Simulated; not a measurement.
Theory: DFT PBE, scalar-relativistic, plane waves, PAW. All cells share a 420 eV cutoff and Γ-centred k meshes spaced at most about 0.3 Å⁻¹ (about 0.25 or finer for metals, 2π included). No spin polarisation.

Each guess is relaxed in cell and atoms at zero pressure, on a coarse mesh first where it starts far from rest and then on a converged one. The steps can't lower the symmetry of the start, but it can rise. Energies are static (0 K, no zero-point motion).

Two unrelaxed guesses for Ge5P:

A.

```yaml
crystal:
  lattice:
    - [0.00000, 4.02324, 4.02324]
    - [4.02324, 0.00000, 4.02324]
    - [4.02324, 4.02324, 0.00000]
  atoms:
    - { symbol: Ge, position: [0.84688, 0.84688, 0.84688] }
    - { symbol: Ge, position: [0.84688, 0.84688, 0.45936] }
    - { symbol: Ge, position: [0.84688, 0.45936, 0.84688] }
    - { symbol: Ge, position: [0.45936, 0.84688, 0.84688] }
    - { symbol: Ge, position: [0.50000, 0.50000, 0.50000] }
    - { symbol: P, position: [0.00000, 0.00000, 0.00000] }
```

B.

```yaml
crystal:
  lattice:
    - [0.00000, 3.99283, 3.99283]
    - [3.99283, 0.00000, 3.99283]
    - [3.99283, 3.99283, 0.00000]
  atoms:
    - { symbol: Ge, position: [0.50000, 0.50000, 0.50000] }
    - { symbol: Ge, position: [0.16648, 0.16648, 0.16648] }
    - { symbol: Ge, position: [0.16648, 0.16648, 0.50056] }
    - { symbol: Ge, position: [0.16648, 0.50056, 0.16648] }
    - { symbol: Ge, position: [0.50056, 0.16648, 0.16648] }
    - { symbol: P, position: [0.75000, 0.75000, 0.75000] }
```

Problem. Where do they end, and which end is lower?

Solution. B ends lower, by 0.32 eV/atom. A: F-43m at 21.7 Å³/atom → F-43m at 31.5 Å³/atom; B: F-43m at 21.2 Å³/atom → F-43m at 19.6 Å³/atom. Counting Ge atoms around P (those within 1.25 times the shortest such distance or 1.15 times the sum of covalent radii, 1.27 where that leaves under three; the shortest distance is added where it exceeds 1.18 times the sum of covalent radii), the end of A has P 4 and the end of B has P 16 from 3.2 Å. End of A. Conventional cell: a = 9.112 Å. Around Ge on a site of symmetry 3m lie 1 P at 2.32 Å, 3 Ge at 2.66 Å and 6 Ge at 3.73–3.78 Å; around Ge on a site of symmetry -43m lie 12 Ge at 3.73 Å (long against the sum of covalent radii); around P lie 4 Ge at 2.32 Å. End of B. Conventional cell: a = 7.779 Å. Ge on a site of symmetry -43m is surrounded by 12 Ge at 3.23 Å and 4 P at 3.37 Å; Ge on a site of symmetry 3m is surrounded by 6 Ge at 2.75–2.76 Å, 3 P at 3.22 Å and 3 Ge at 3.23 Å; P is surrounded by 16 Ge at 3.22–3.37 Å (long against the sum of covalent radii).

Ends held by symmetry can be saddle points. Neither end is the lowest form computed: that has space group P-6m2 (No. 187) and lies 0.30 eV/atom below the better end. Even the lowest of the cells shown lies +0.57 eV/atom against the elements. Ge stands nearly free of neighbours here, and without spin polarisation the energy of such atoms comes out too high. Some structure types and database cells were kept out of the candidates from the start, so a known form may be missing.
